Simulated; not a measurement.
Ti₂GeC₃: from a trial structure to a relaxed crystal

Computed with DFT PBE, scalar-relativistic, plane waves, PAW. Cutoff 420 eV, Γ-centred k mesh, Gaussian smearing, no spin polarisation in the final step.

Ti₂GeC₃ was placed on the sites of a reported CsAu3S2 cell (P-3m1, No. 164), with Ge in place of Cs, Ti in place of S, C in place of Au, at a guessed volume.

```
CELL_PARAMETERS angstrom
4.85810 0.00000 0.00000
-2.42905 4.20724 0.00000
0.00000 0.00000 3.98565
ATOMIC_POSITIONS crystal
Ti 0.66667 0.33333 0.29300
Ti 0.33333 0.66667 0.70700
Ge 0.00000 0.00000 0.50000
C 0.50000 0.00000 0.00000
C 0.00000 0.50000 0.00000
C 0.50000 0.50000 0.00000
```

Cell and atoms relax at zero pressure; the relaxation can't lower the symmetry of the start. After a coarse first stage the cell is made exact in the group found at 0.06 Å.

Formation energies are uncorrected and refer to the elements' standard structures at the same level.

Question: What does it relax into?

Answer: It ends in P6/mmm (No. 191). Conventional cell: a = 5.171 Å, c = 3.035 Å. Ti has 6 C at 2.13 Å; Ge has 6 Ti at 2.99 Å, 12 C at 3.00 Å and 2 Ge at 3.04 Å; C has 4 Ti at 2.13 Å.

```xyz
6
Lattice="5.1709 0.0000 0.0000 -2.5854 4.4781 0.0000 0.0000 0.0000 3.0354" Properties=species:S:1:pos:R:3 pbc="T T T"
Ti    2.5854    1.4927    1.5177
Ti    0.0000    2.9854    1.5177
Ge    0.0000    0.0000    1.5177
C     2.5854    0.0000    0.0000
C    -1.2927    2.2391    0.0000
C     1.2927    2.2391    0.0000
```

Question: What are its volume, energy, density and gap?

Answer: The volume per atom is 11.71 Å³, the density is 4.83 g/cm³ and the energy over the elements is 0.40 eV/atom. The gap on the 12×12×12 mesh is 0 eV (a metal).

The final run used a 12×12×12 mesh on its 6-atom cell and 0.10 eV smearing. For metals, differences of a few meV/atom aren't resolved. A structure relaxed within its symmetry needn't be a true minimum.

Cost: 4 runs of about 1.6 core-minutes in all, on Arm Neoverse V2 (shared hosts).